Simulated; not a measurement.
ZnBr2, CdCl2 type, relaxed with r2SCAN+rVV10, was run under altered settings. All numbers are computed, without spin polarisation but where a row says otherwise.

```
CELL_PARAMETERS angstrom
1.86494 1.07672 6.21496
-1.86494 1.07672 6.21496
0.00000 -2.15345 6.21496
ATOMIC_POSITIONS crystal
Zn 0.00000 0.00000 0.00000
Br 0.25424 0.25424 0.25424
Br 0.74576 0.74576 0.74576
```

The base run's other keys:
```yaml
kpoints:
  mp_grid: { grid: [4, 4, 4] }
hamiltonian:
  xc: hse06
scf:
  occupations: { method: fixed }
  n_extra_bands: 4
```

It takes 14 iterations with 1455 plane waves at 420 eV and 13 k points, and leaves a mean stress of +1.59 GPa. The gap over this mesh is 4.474 eV.

Outcomes, with energy and stress as changes against the base:
```csv
setting,outcome,ΔF (meV/atom),Δ mean stress (GPa),gap on the mesh (eV),iterations
"PBE hybrid, exx coeff 1.0, omega 0.2078 1/Å",converged,–,-2.5,8.688,26
scf.exx.ecutfock_ratio: 4,converged,0.0,0.0,4.474,14
"PBE hybrid, exx coeff 0.5, omega 0.2078 1/Å",converged,–,-0.9,5.829,21
"PBE hybrid, exx coeff 0.3, omega 0.3 1/Å",converged,–,-0.1,4.462,16
"kpoints.mp_grid.grid: [5, 5, 5]",converged,-6.0,-0.1,4.561,14
```
A dash marks a value that wasn't obtained or can't be compared. Stress is positive in compression.

- PBE hybrid, exx coeff 1.0, omega 0.2078 1/Å. That is 100 % exact exchange, screened with ω = 0.2078 1/Å, against HSE06's 25 % screened at 0.208 1/Å. The mean stress moves by -2.5 GPa and the gap on the mesh by +4.214 eV (to 8.688). Totals of different functionals aren't comparable.
- PBE hybrid, exx coeff 0.5, omega 0.2078 1/Å. That is 50 % exact exchange, screened with ω = 0.2078 1/Å, against HSE06's 25 % screened at 0.208 1/Å. The mean stress moves by -0.9 GPa and the gap on the mesh by +1.355 eV (to 5.829). Totals of different functionals aren't comparable.
- PBE hybrid, exx coeff 0.3, omega 0.3 1/Å. That is 30 % exact exchange, screened with ω = 0.3 1/Å, against HSE06's 25 % screened at 0.208 1/Å. The mean stress moves by -0.1 GPa and the gap on the mesh by -0.012 eV (to 4.462). Totals of different functionals aren't comparable.
- kpoints.mp_grid.grid: [5, 5, 5]. The free energy moves by -6.0 meV an atom, the mean stress by -0.1 GPa and the gap on the mesh by +0.087 eV (to 4.561). The gap changes mostly because other points are sampled; a mesh that misses a band edge overestimates it. The difference shows how far the base mesh is converged.

Within 1 meV an atom, 0.1 GPa and 0.005 eV of the base stay: scf.exx.ecutfock_ratio: 4.

The runs are scalar-relativistic, without spin-orbit coupling.

The stress of a hybrid is loosely converged in these runs.

The meshes of the hybrids are coarse, so their gaps aren't converged to the digits shown.

Cost: 6 timed runs behind this (inputs of 3 atoms) took 31 to 63 s of wall time each (median 36 s), on 4 threads (processor not recorded). Among them: HSE06 single point, 37 s. Launch command: `dft run input.yaml --threads 4 --pin off --max-ram 3686MiB --backend cpu --events-out ev --progress --plain --runs-dir out`. The program was a development build.
